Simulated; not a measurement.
Level of theory: DFT PBE, scalar-relativistic, plane waves, PAW. Cutoff 420 eV, Γ-centred meshes of about 0.25 Å⁻¹ or finer for metals and 0.3 Å⁻¹ for insulators (2π included), Gaussian smearing. No spin polarisation.

Temperature and zero-point effects are left out.

Two forms of ZrTi2B3 were relaxed alike.

1.

```
CELL_PARAMETERS angstrom
5.06803 -4.41642 0.00000
5.06803 4.41642 0.00000
0.00000 0.00000 3.12538
ATOMIC_POSITIONS crystal
Zr 0.85151 0.14849 0.75000
Zr 0.14849 0.85151 0.25000
Ti 0.52727 0.80526 0.75000
Ti 0.80526 0.52727 0.25000
Ti 0.47273 0.19474 0.25000
Ti 0.19474 0.47273 0.75000
B 0.76973 0.88061 0.25000
B 0.88061 0.76973 0.75000
B 0.44540 0.55460 0.25000
B 0.55460 0.44540 0.75000
B 0.23027 0.11939 0.75000
B 0.11939 0.23027 0.25000
```

2.

```
CELL_PARAMETERS angstrom
1.68505 -13.32559 0.00000
1.68505 13.32559 0.00000
0.00000 0.00000 3.11468
ATOMIC_POSITIONS crystal
Zr 0.05229 0.94771 0.25000
Zr 0.94771 0.05229 0.75000
Ti 0.28405 0.71595 0.75000
Ti 0.37379 0.62621 0.25000
Ti 0.71595 0.28405 0.25000
Ti 0.62621 0.37379 0.75000
B 0.48320 0.51680 0.25000
B 0.51680 0.48320 0.75000
B 0.84746 0.15254 0.75000
B 0.81025 0.18975 0.25000
B 0.15254 0.84746 0.25000
B 0.18975 0.81025 0.75000
```

Problem. Which placement of the atoms is lower in energy, and by how much?

Solution. Cell 2 is lower, by 7 meV/atom. The two share one framework of sites and differ in which element sits where. Cell 1 has space group Cmcm (No. 63), 11.7 Å³/atom and no gap on its mesh; cell 2 has space group Cmcm (No. 63), 11.7 Å³/atom and no gap. Counting B atoms around Ti and Zr (those within 1.25 times the shortest such distance or 1.15 times the sum of covalent radii, 1.27 where that leaves under three; a plus sign parts nearer from farther groups; a slash parts the counts of unlike sites), cell 1 has Zr 7, Ti 6+1 and cell 2 has Zr 7, Ti 6+1/7. Cell 1 and cell 2 both hold B–B chains. Both come from trial cells of a structure search.

For metals, differences of a few meV/atom aren't resolved. Trial moments fell under 0.15 μB along the way in Cmcm; another start might hold them. Cells relaxed within their symmetry can be saddle points.

Wall-clock times with 12 atoms in the input, where recorded: PBE single point (2 runs), 57 s to 2.3 min each; PBE cell relaxation (2 runs), 5.1 to 9.1 min each. They ran on one thread of AMD EPYC 7R43 (Zen 3). Launch command: `dft run input.yaml --threads 1 --pin off --max-ram 2560MiB --backend cpu --events-out ev --progress --plain --runs-dir out`. Each time covers all that its run computed. The hosts were shared with other jobs. The program was a development build.
